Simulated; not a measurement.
Density of states of a InGaP2 cell (elements on a zinc blende lattice, relaxed), per eV and atom, broadened by Gaussian smearing of width 0.1 eV and averaged over bins of 0.2 eV, from 8 eV under the Fermi level at most up to where the solved bands end.

The calculation used an electronic-structure code, DFT PBE, scalar-relativistic, plane waves, PAW.

Settings: cutoff 420 eV, Γ-centred mesh 5×5×4 on the computed 20-atom cell, Gaussian smearing of 0.02 eV; no spin polarisation.

```xyz
20
Lattice="2.8631 2.8635 5.7150 -2.8637 -2.8635 5.7153 8.6164 -5.7532 2.8571" Properties=species:S:1:pos:R:3 pbc="T T T"
P     4.3373   -4.4727   10.0066
P     7.2712   -4.4085    7.0167
P     7.1804   -4.3122   12.7829
P     7.1113   -7.1000    9.8997
P     1.3332   -1.3291   10.1202
P     4.2999   -1.4369    7.2393
P     1.5417   -4.4023    7.2780
P     4.4742   -4.3322    4.2853
P     9.9352   -4.2184    9.8874
P     1.3565   -1.3625    4.3970
Ga    2.9709   -5.8305    8.5701
Ga    5.7703   -5.7634    5.6849
Ga    5.7773   -5.7819   11.4013
Ga    5.6633   -8.5244    8.5521
Ga    8.5669   -5.7046    8.5491
In   -0.0371   -2.8253    8.5741
In    2.9060   -2.9059    5.7285
In    5.7577   -0.0298    5.7278
In    5.8326   -2.9683    8.5731
In    2.7666    0.0936    8.5787
```

```csv
E − E_F (eV),total,P 3p,Ga 4p,In 5p,Ga 4s
-6.95,0.014,0.006,0.000,0.000,0.007
-6.75,0.237,0.102,0.008,0.005,0.103
-6.55,0.532,0.229,0.025,0.015,0.207
-6.35,0.534,0.232,0.028,0.022,0.170
-6.15,0.398,0.175,0.022,0.017,0.103
-5.95,0.551,0.250,0.026,0.023,0.069
-5.75,0.567,0.259,0.026,0.023,0.041
-5.55,0.336,0.153,0.016,0.016,0.025
-5.35,0.344,0.157,0.017,0.015,0.028
-5.15,0.239,0.109,0.013,0.010,0.024
-4.95,0.145,0.067,0.008,0.007,0.015
-4.75,0.152,0.071,0.009,0.006,0.014
-4.55,0.177,0.083,0.010,0.007,0.018
-4.35,0.149,0.070,0.010,0.005,0.016
-4.15,0.061,0.030,0.005,0.003,0.006
-3.95,0.338,0.189,0.064,0.035,0.011
-3.75,0.590,0.343,0.118,0.077,0.012
-3.55,0.631,0.372,0.117,0.085,0.013
-3.35,0.597,0.354,0.109,0.071,0.016
-3.15,0.659,0.405,0.121,0.084,0.011
-2.95,0.744,0.465,0.126,0.095,0.013
-2.75,0.783,0.505,0.123,0.106,0.011
-2.55,0.823,0.543,0.117,0.116,0.010
-2.35,0.783,0.530,0.110,0.107,0.007
-2.15,0.794,0.547,0.098,0.109,0.007
-1.95,0.801,0.564,0.091,0.106,0.007
-1.75,0.783,0.566,0.079,0.102,0.007
-1.55,0.652,0.486,0.058,0.085,0.003
-1.35,0.596,0.456,0.046,0.072,0.003
-1.15,0.408,0.320,0.029,0.046,0.001
-0.95,0.258,0.210,0.016,0.025,0.001
-0.75,0.223,0.186,0.011,0.019,0.001
-0.55,0.078,0.067,0.003,0.006,0.000
-0.35,0.019,0.017,0.000,0.001,0.000
-0.15,0.000,0.000,0.000,0.000,0.000
0.05,0.000,0.000,0.000,0.000,0.000
0.25,0.001,0.000,0.000,0.000,0.000
0.45,0.004,0.000,0.000,0.000,0.001
0.65,0.000,0.000,0.000,0.000,0.000
0.85,0.012,0.001,0.001,0.001,0.002
1.05,0.066,0.010,0.009,0.006,0.013
1.25,0.149,0.025,0.027,0.016,0.026
1.45,0.273,0.051,0.045,0.038,0.040
1.65,0.480,0.105,0.071,0.068,0.065
1.85,0.671,0.167,0.093,0.089,0.086
```

The columns after the total are the largest Löwdin projections on the valence shells of the potentials, so they needn't add up, and the weight of a shell that a potential lacks goes to other orbitals. The cell has a gap on the mesh of 0.80 eV.

An odd mesh misses points on the zone edge, so a gap read on it can be too wide.

Cost: 2 runs of about 14 core-minutes in all (earlier runs that led there not counted), on Arm Neoverse V1 (shared hosts).